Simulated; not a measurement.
**AlV3 (Fm-3m): equation of state**

One table from this session's results is given with a row withheld; the runs are named, their logs left out.

Method: DFT PBE, scalar-relativistic, plane waves, PAW.

**Starting point**

Symmetry: Fm-3m, No. 225, cubic system. Conventional cell: a = 6.090 Å, b = 6.090 Å, c = 6.090 Å, α = 90.00°, β = 90.00°, γ = 90.00°. Around V (site symmetry -43m) lie 4 V at 2.64 Å and 4 Al at 2.64 Å. Around V (site symmetry m-3m) lie 8 V at 2.64 Å. Around Al (site symmetry m-3m) lie 8 V at 2.64 Å.

Structure file:

```
V Al
1.0
     0.00000    3.04511    3.04511
     3.04511    0.00000    3.04511
     3.04511    3.04511    0.00000
V Al
3 1
Direct
  0.75000 0.75000 0.75000
  0.25000 0.25000 0.25000
  0.00000 0.00000 0.00000
  0.50000 0.50000 0.50000
```

An earlier run at PBE left this cell at 14.118 Å³/atom and 0.00 GPa (12×12×12 mesh). The large moments point both ways and cancel.

Volume factors to run: 0.980, 1.020, 0.960, 1.040.

Set-up of the first run:

input.yaml

```yaml
crystal:
  lattice:
    - [0.0, 3.0246715549, 3.0246715549]
    - [3.0246715549, 0.0, 3.0246715549]
    - [3.0246715549, 3.0246715549, 0.0]
  atoms:
    - { symbol: V, position: [0.75, 0.75, 0.75], spin: -1.45 }
    - { symbol: V, position: [0.25, 0.25, 0.25], spin: 1.45 }
    - { symbol: V, position: [0.0, 0.0, 0.0], spin: 0.05 }
    - { symbol: Al, position: [0.5, 0.5, 0.5] }
basis:
  ecutwfc: 420
  ecutrho_ratio: 4
kpoints:
  mp_grid: { grid: [12, 12, 12] }
hamiltonian:
  xc: pbe
scf:
  occupations: { method: gaussian, width: 0.05 }
output:
  forces: true
  stress: true
  eigenvalues: true
  populations: true
magnetization:
  spin_polarized: true
```

Launch:

```console
dft run input.yaml --threads 4 --pin off --max-ram 10240MiB --backend cpu --events-out ev --progress --plain --runs-dir out
```

Steps of the session up to this table: At 0.980 of the relaxed volume; Volume × 1.020; Volume × 0.960; At 1.040 of the relaxed volume.

One of the session's tables, all rows but one given; the rest of the session is left out.

It belongs to the step «Energy and pressure against volume». 

```
volume (Å³/atom)  energy (meV/atom)  pressure (GPa)  gap (eV)  moment of atom 1 (μB)
          13.553              11.09            6.52      0.11                  -1.18
          13.836               2.68            3.09      0.12                  -1.25
          14.118               0.00            0.00      0.13                  -1.32
          14.401                  ?               ?         ?                      ?
          14.683               9.66           -5.31      0.16                  -1.44
```

Estimate the missing values for volume (Å³/atom) = 14.401.

Worked estimate for «energy (meV/atom)». A straight line through the neighbours (14.118, 0.00) and (14.683, 9.66) gives 0.00 + (9.66 − 0.00) × (14.401 − 14.118) / (14.683 − 14.118) = 4.84; a parabola fitted to 3 rows on both sides gives 2.33.

**Answer.** energy (meV/atom): 2.50; pressure (GPa): -2.79; gap (eV): 0.14; moment of atom 1 (μB): -1.38. In «energy (meV/atom)» the line misses by +2.34 and the parabola by -0.17.

Cost: 5 of the runs behind this (inputs of 4 atoms) took 10 to 36 s of wall time each (median 11 s), on 4 threads of Arm Neoverse V1. The hosts were shared, so the times are rough. The program was a development build.
